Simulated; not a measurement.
Method: DFT PBE, scalar-relativistic, plane waves, PAW. All cells share a 420 eV cutoff and Γ-centred k meshes spaced about 0.3 Å⁻¹ or finer (0.25 for metals, 2π included). No spin polarisation.

Temperature and zero-point effects are left out.

Two forms of MoW₇ were relaxed alike.

A.

```
CELL_PARAMETERS angstrom
6.36329 0.00000 0.00000
0.00000 6.36329 0.00000
0.00000 0.00000 3.18009
ATOMIC_POSITIONS crystal
Mo 0.00000 0.00000 0.00000
W 0.75045 0.24955 0.50000
W 0.50000 0.50000 0.00000
W 0.24955 0.75045 0.50000
W 0.75045 0.75045 0.50000
W 0.00000 0.50000 0.00000
W 0.50000 0.00000 0.00000
W 0.24955 0.24955 0.50000
```

B.

```
CELL_PARAMETERS angstrom
-3.18010 3.18010 3.18010
3.18010 -3.18010 3.18010
3.18010 3.18010 -3.18010
ATOMIC_POSITIONS crystal
Mo 0.00000 0.00000 0.00000
W 0.50000 0.00000 0.50000
W 0.50000 0.50000 0.50000
W 0.00000 0.50000 0.50000
W 0.00000 0.50000 0.00000
W 0.50000 0.50000 0.00000
W 0.50000 0.00000 0.00000
W 0.00000 0.00000 0.50000
```

Question: Which arrangement of the elements on these sites is preferred, and by what margin?

Answer: They are level within the accuracy (5 meV/atom apart, with B the lower in these runs). The two share one framework of sites and differ in which element sits where. A has Mo and W ordered on bcc sites, space group P4/mmm (No. 123), 16.1 Å³/atom and no gap on its mesh; B has Mo and W ordered on bcc sites, space group Im-3m (No. 229), 16.1 Å³/atom and no gap. Counting all near atoms (those within 1.25 times the shortest distance at each site; a plus sign parts nearer from farther groups), A and B both have Mo 8+6, W 8+6. In A, Mo has 8 W at 2.75 Å, 2 Mo at 3.18 Å and 4 W at 3.18 Å; around W on a site of symmetry m2m lie 2 Mo at 2.75 Å, 6 W at 2.75–2.76 Å and 6 W at 3.18–3.19 Å; W on a site of symmetry 4/mmm is surrounded by 8 W at 2.76 Å and 6 W at 3.18 Å; 1 more site not described. In B, around Mo lie 8 W at 2.75 Å and 6 W at 3.18 Å; W on a site of symmetry 4/mmm is surrounded by 8 W at 2.75 Å, 2 Mo at 3.18 Å and 4 W at 3.18 Å; W on a site of symmetry -3m is surrounded by 2 Mo at 2.75 Å, 6 W at 2.75 Å and 6 W at 3.18 Å. Both come from trial cells of a structure search.

For metals, differences of a few meV/atom aren't resolved. These runs have no spin–orbit coupling, which can matter for W. Trial moments fell under 0.15 μB along the way in P4/mmm and Im-3m; another start might hold them. Cells relaxed within their symmetry can be saddle points.

Wall time of the runs, where recorded: PBE single point (2 runs, 8 atoms), 27 to 88 s each on one thread; PBE cell relaxation (2 runs, 8 atoms), 2.1 to 6.4 min each on one thread; PBE phonon run, 14 min on 3 threads. They ran on AMD EPYC 7R43 (Zen 3). Launch command of the longest: `dft run input.yaml --threads 3 --pin off --max-ram 7680MiB --backend cpu --events-out ev --progress --plain --runs-dir out`. The times give a sense of scale, and aren't a controlled comparison. The hosts were shared with other jobs. The program was a development build.
